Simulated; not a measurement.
Level of theory: DFT PBE, scalar-relativistic, plane waves, PAW, and for the lanthanide a 4f-in-core norm-conserving potential. Cutoff 690 eV, Γ-centred meshes of about 0.25 Å⁻¹ or finer for metals and 0.3 Å⁻¹ for insulators (2π included), Gaussian smearing. No spin polarisation.

These relaxed cells of Sm3Ta both derive from the fcc lattice, more or less distorted, and differ in how Sm and Ta are arranged on its sites.

Cell 1.

```
CELL_PARAMETERS angstrom
4.81766 0.00000 0.00000
0.00000 4.81766 0.00000
0.00000 0.00000 4.81766
ATOMIC_POSITIONS crystal
Sm 0.00000 0.50000 0.50000
Sm 0.50000 0.00000 0.50000
Sm 0.50000 0.50000 0.00000
Ta 0.00000 0.00000 0.00000
```

Cell 2.

```
CELL_PARAMETERS angstrom
7.13837 0.00000 0.00000
0.00000 7.13837 0.00000
0.00000 0.00000 9.29016
ATOMIC_POSITIONS crystal
Sm 0.50000 0.00000 0.29906
Sm 0.00000 0.00000 0.22468
Sm 0.50000 0.50000 0.31485
Sm 0.00000 0.50000 0.29906
Sm 0.72980 0.27020 0.00000
Sm 0.27020 0.27020 0.00000
Sm 0.72980 0.72980 0.00000
Sm 0.27020 0.72980 0.00000
Sm 0.50000 0.00000 0.70094
Sm 0.00000 0.00000 0.77531
Sm 0.50000 0.50000 0.68515
Sm 0.00000 0.50000 0.70094
Ta 0.80809 0.80809 0.50000
Ta 0.19191 0.80809 0.50000
Ta 0.80809 0.19191 0.50000
Ta 0.19191 0.19191 0.50000
```

Task: Which of the two orders is favoured, and by what margin per atom?

Result: Cell 2 (P4/mmm) is lower; cell 1 (Pm-3m) lies 196 meV/atom higher. Cell 2, 29.6 Å³/atom, no gap on its mesh: Sm on a site of symmetry 2mm has 4 Ta at 3.19 Å and 9 Sm at 3.57–3.76 Å; Sm on a site of symmetry 4mm has 4 Ta at 3.21 Å, 8 Sm at 3.43–3.64 Å and 1 Sm at 4.17 Å; Sm on a second site of symmetry 4mm has 9 Sm at 3.44–3.73 Å and 4 Ta at 3.55 Å; around Ta lie 2 Ta at 2.74 Å, 6 Sm at 3.19–3.21 Å and 2 Sm at 3.55 Å; 1 more site not described. Cell 1, 28.0 Å³/atom, no gap on its mesh: Sm is surrounded by 4 Ta at 3.41 Å and 8 Sm at 3.41 Å; around Ta lie 12 Sm at 3.41 Å.

Spin–orbit coupling, which can matter for Ta, is left out. Cells relaxed within their symmetry can be saddle points. Other orderings may lie lower.

The lanthanide is trivalent by construction, without f bands, f moments or other valences.

Cost: of two of the runs behind this (PBE cell relaxation; inputs of 4 to 16 atoms), the shorter took 39 s of wall time and the longer 96 s, on 1 to 4 threads of Intel Xeon 6975P-C (Granite Rapids). Launch command of the longer: `dft run input.yaml --threads 4 --pin off --max-ram 11264MiB --backend cpu --events-out ev --progress --plain --runs-dir out`. The hosts were shared, and the program was a development build.
